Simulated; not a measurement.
**K2Te (antifluorite): gap against strain (biaxial in x and y, z held)**

Antifluorite K2Te, relaxed with r2SCAN in a plane-wave code, then strained (biaxial in x and y, z held; changes of length per length, axes as in the cell below) with the atoms relaxed again within the symmetry that is left. The symmetry is Fm-3m (No. 225, cubic); a = 8.182 Å in the conventional setting, 45.64 Å³ an atom. Te is surrounded by 8 K at 3.54 Å; K is surrounded by 4 Te at 3.54 Å. The values are computed, spin-unpolarised, and not measurements.

```
Te K
1.0
     0.00000    4.09087    4.09087
     4.09087    0.00000    4.09087
     4.09087    4.09087    0.00000
Te K
1 2
Direct
  0.00000 0.00000 0.00000
  0.25000 0.25000 0.25000
  0.75000 0.75000 0.75000
```

Gaps are the least over each mesh (PBE 6×6×6, r2SCAN 6×6×6, HSE06 4×4×4 when unstrained) and the special points, which keep their unstrained names; stress is the change from the unstrained cell, compression positive.

```tsv
strain (%)	gap, PBE (eV)	gap, r2SCAN (eV)	gap, HSE06 (eV)	edges, HSE06	in-plane stress, r2SCAN (GPa)	energy rise, r2SCAN (meV/atom)
0.0	2.183	2.591	2.935	L → Γ	0.00	0.0
+1.9	2.079	2.486	2.821	L → Γ	-0.59	3.3
+3.93	1.972	2.379	2.703	L → Γ	-1.12	13.5
```

**Question.** Estimate the row for a strain of +2.68 %.

**Answer.**
```tsv
strain (%)	gap, PBE (eV)	gap, r2SCAN (eV)	gap, HSE06 (eV)	edges, HSE06	in-plane stress, r2SCAN (GPa)	energy rise, r2SCAN (meV/atom)
+2.68	2.037	2.445	2.775	L → Γ	-0.80	6.4
```

Spin-orbit coupling is left out, which matters wherever the heavy atoms make up the band edges.

The meshes of the hybrids are coarse, so their gaps aren't converged to the digits shown.

Wall times with 3 atoms in the input: PBE single point (4 runs), 1.9 to 3.4 s each; r2SCAN single point (4 runs), 4.3 to 8.1 s each; HSE06 single point (4 runs), 47 to 87 s each. They ran on 2 to 4 threads of Arm Neoverse N1 or Arm Neoverse V1 (where recorded). Each time covers all that its run computed. Some hosts were shared, and the program was a development build.
